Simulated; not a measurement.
MgGeSb₂ (ordering on zincblende): the band gap by level of theory

All numbers come from an electronic-structure code. The cell comes from a prototype generator: it can be a known phase or a hypothetical one. No magnetic order is allowed.

The cell is MgGeSb₂ as one 8-atom ordering (R3m) on the zincblende lattice; cell and atoms were relaxed with r2SCAN. Space group R3m (No. 160), trigonal; conventional cell a = 4.541 Å, c = 43.478 Å, 32.35 Å³ an atom. Mg is surrounded by 4 Sb at 2.73–2.93 Å; Mg is surrounded by 4 Sb at 2.77–2.79 Å; Ge is surrounded by 4 Sb at 2.58–2.77 Å; Ge is surrounded by 4 Sb at 2.67–2.79 Å; Sb is surrounded by 4 Mg at 2.73–2.79 Å; Sb is surrounded by 1 Ge at 2.58 Å and 3 Mg at 2.77 Å; Sb is surrounded by 4 Ge at 2.67–2.77 Å; Sb is surrounded by 3 Ge at 2.79 Å and 1 Mg at 2.93 Å.

```cif
data_structure
_symmetry_space_group_name_H-M 'R3m:H'
_symmetry_Int_Tables_number 160
_cell_length_a 4.5409
_cell_length_b 4.5409
_cell_length_c 43.4780
_cell_angle_alpha 90.000
_cell_angle_beta 90.000
_cell_angle_gamma 120.000
_cell_volume 776.39
loop_
_atom_site_label
_atom_site_type_symbol
_atom_site_symmetry_multiplicity
_atom_site_Wyckoff_symbol
_atom_site_fract_x
_atom_site_fract_y
_atom_site_fract_z
_atom_site_occupancy
Mg1 Mg 3 a 0.00000 0.00000 0.00330 1
Mg2 Mg 3 a 0.66667 0.33333 0.08526 1
Ge1 Ge 3 a 0.33333 0.66667 0.16546 1
Ge2 Ge 3 a 0.00000 0.00000 0.24717 1
Sb1 Sb 3 a 0.66667 0.33333 0.02100 1
Sb2 Sb 3 a 0.33333 0.66667 0.10616 1
Sb3 Sb 3 a 0.00000 0.00000 0.18581 1
Sb4 Sb 3 a 0.66667 0.33333 0.26918 1
```

Relaxed lattice by functional, symmetry kept:
```json
{"functional": "PBE", "k mesh": "6×6×6", "a (Å)": "4.585", "c (Å)": "43.904", "volume (Å³/atom)": "33.31"}
{"functional": "r2SCAN", "k mesh": "6×6×6", "a (Å)": "4.541", "c (Å)": "43.478", "volume (Å³/atom)": "32.35"}
```

Band edges at fixed r2SCAN geometry:
```
  level  k mesh             gap (eV)  kind  edges  least direct gap (eV)
    PBE   6×6×6  none (overlap 0.30)     –      –                      –
PBE+SOC   6×6×6  none (overlap 0.46)     –      –                      –
 r2SCAN   6×6×6  none (overlap 0.21)     –      –                      –
```
All runs use a smearing of 0.02 eV.
Wave cutoffs: 420 eV, 500 eV (r2SCAN).

With r2SCAN the bands overlap by 0.21 eV (counted from 1, band 54 peaks at T and band 55 bottoms out at F): no gap. With PBE+SOC the bands overlap by 0.46 eV (counted from 1, band 108 peaks at Γ–T (0.33 of the way from Γ) and band 109 bottoms out at F): no gap.

No level opens a gap, but no hybrid is among them, and semilocal functionals can close a real gap.

Only the levels marked +SOC include spin-orbit coupling.

Where bands overlap the cell is a metal at that level, and these k meshes limit energies, forces and stress. Overlaps of a few tenths of an eV in semilocal functionals can be an artefact that a hybrid or GW lifts.

Timing: 5 timed runs behind this (inputs of 8 atoms) took 20 s to 2.5 min of wall time each (median 42 s), on 2 threads of AMD EPYC 7R13 (Zen 3), plus one NVIDIA H100 GPU for one of the runs. Of these: PBE band structure, 38 s on 2 threads; r2SCAN single point, 42 s on 2 threads; PBE relaxation, 1.8 min on 2 threads; r2SCAN relaxation, 2.5 min on 2 threads. Launch command of the longest: `dft run input.yaml --threads 2 --pin off --max-ram 29491MiB --backend cpu --events-out ev --progress --plain --runs-dir out`. This isn't a like-for-like benchmark. The hosts were shared, and the program was a development build.
